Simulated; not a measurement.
The calculation used DFT PBE, scalar-relativistic, plane waves, PAW. All cells share a 420 eV cutoff and Γ-centred k meshes spaced about 0.3 Å⁻¹ or finer (0.25 for metals, 2π included). No spin polarisation in the final relaxations.

Temperature and zero-point effects are left out. All come from trial cells, and lower structures may exist.

Question: These unrelaxed guesses for Ta₄In₃ are each relaxed within their symmetry. Order them by the energy at which they end, lowest first.
A.

```xyz
7
Lattice="0.0000 2.3500 17.5000 1.6600 0.0000 17.5000 1.6600 2.3500 0.0000" Properties=species:S:1:pos:R:3 pbc="T T T"
Ta    1.6600    2.3500    5.2150
Ta    1.6600    2.3500   29.7850
Ta    1.6600    2.3500    9.9260
Ta    1.6600    2.3500   25.0740
In    0.0000    0.0000    0.0000
In    1.6600    2.3500   20.1600
In    1.6600    2.3500   14.8400
```

B.

```xyz
7
Lattice="5.4200 0.0000 0.0000 -2.7100 4.6939 0.0000 0.0000 0.0000 5.3700" Properties=species:S:1:pos:R:3 pbc="T T T"
Ta    0.0000    0.0000    4.0275
Ta    0.0000    0.0000    1.3425
Ta    0.0000    3.1292    2.6850
Ta    2.7100    1.5646    2.6850
In    2.7100    0.0000    0.0000
In    1.3550    2.3469    0.0000
In   -1.3550    2.3469    0.0000
```

Answer: A (ends in Fmmm, 0 meV/atom), B (ends in P6/mmm, 267 meV/atom). Even the lowest end lies +0.14 eV/atom against the elements.

Spin–orbit coupling, which can matter for Ta, is left out. Cells relaxed within their symmetry can be saddle points. Some structure types and database cells were kept out of the candidates from the start, so a known form may be missing.

Time and hardware: 4 of the runs behind this (PBE cell relaxation; inputs of 7 atoms) took 26 s to 19 min of wall time each, on one thread of Intel Xeon Platinum 8375C (Ice Lake). Launch command: `dft run input.yaml --threads 1 --pin off --max-ram 2560MiB --backend cpu --events-out ev --progress --plain --runs-dir out`. The hosts were shared with other jobs. The program was a development build.
